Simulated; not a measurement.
## 91Zr NMR of the central transition in ZrO₂

Cell: a diffraction structure from the COD, its atoms then relaxed with PBE in this cell.

Space group P2_1/c (No. 14); a = 5.1420, b = 5.2087, c = 5.3099 Å, β = 99.17°.

| site | Wyckoff | site symmetry | x | y | z |
| --- | --- | --- | --- | --- | --- |
| Zr | 4e | 1 | 0.2768 | 0.0423 | 0.2098 |
| O5 | 4e | 1 | 0.0719 | 0.3389 | 0.3392 |
| O9 | 4e | 1 | 0.4479 | 0.7581 | 0.4795 |

One atom of each set is listed.

Computed with an electronic-structure code: DFT, r2SCAN, plane waves and PAW (field gradients read without the response of the frozen cores, which leaves them typically 4 to 6 % off), scalar-relativistic, 500 eV cutoff, Γ-centred 5×5×5 k-points, Fermi–Dirac smearing 0.02 eV.

91Zr has I = 5/2 and Q = -176.0 mb (Pyykkö 2018); at 9.4 T its Larmor frequency is ν₀ = 37.4 MHz. Only the quadrupole interaction is simulated: positions count from each site's isotropic chemical shift, and shift anisotropy, dipolar and J coupling are left out.

Simulated pattern of one Zr site (static powder, Gaussian broadening 30 kHz):

(offset (kHz), height): (-377.8, 0), (-362.4, 5), (-347.1, 23), (-331.7, 50), (-316.4, 65), (-301.0, 74), (-285.7, 87), (-270.3, 100), (-255.0, 94), (-239.6, 77), (-224.3, 67), (-208.9, 60), (-193.6, 56), (-178.3, 53), (-162.9, 51), (-147.6, 49), (-132.2, 48), (-116.9, 47), (-101.5, 46), (-86.2, 45), (-70.8, 45), (-55.5, 44), (-40.1, 44), (-24.8, 44), (-9.4, 42), (5.9, 38), (21.3, 36), (36.6, 36), (51.9, 38), (67.3, 40), (82.6, 43), (98.0, 47), (113.3, 53), (128.7, 64), (144.0, 83), (159.4, 91), (174.7, 66), (190.1, 28), (205.4, 5), (220.8, 0)

Question: Which |C_Q| and η does the pattern imply?

Answer: The pattern spans 529 kHz before broadening and its centre of gravity is at -91.9 kHz, which fixes P_Q; the places of the horns and steps fix η. That gives P_Q = 23.9 MHz, |C_Q| = 23.9 MHz and η = 0.13. The sign of C_Q can't be read from the pattern.

Without spin–orbit coupling (the program notes it for Zr) the gradients can shift by some per cent, and by up to a factor of two, as the program warns.

The run behind this (12 atoms in its input) took 50 s on one thread of Intel Xeon Platinum 8259CL (Skylake/Cascade Lake), with a peak memory of 0.87 GiB. The command was `dft run input.yaml --threads 1 --pin off --max-ram 3072MiB --backend cpu --events-out ev --progress --plain --runs-dir out`. The host was shared, and the program was a development build.
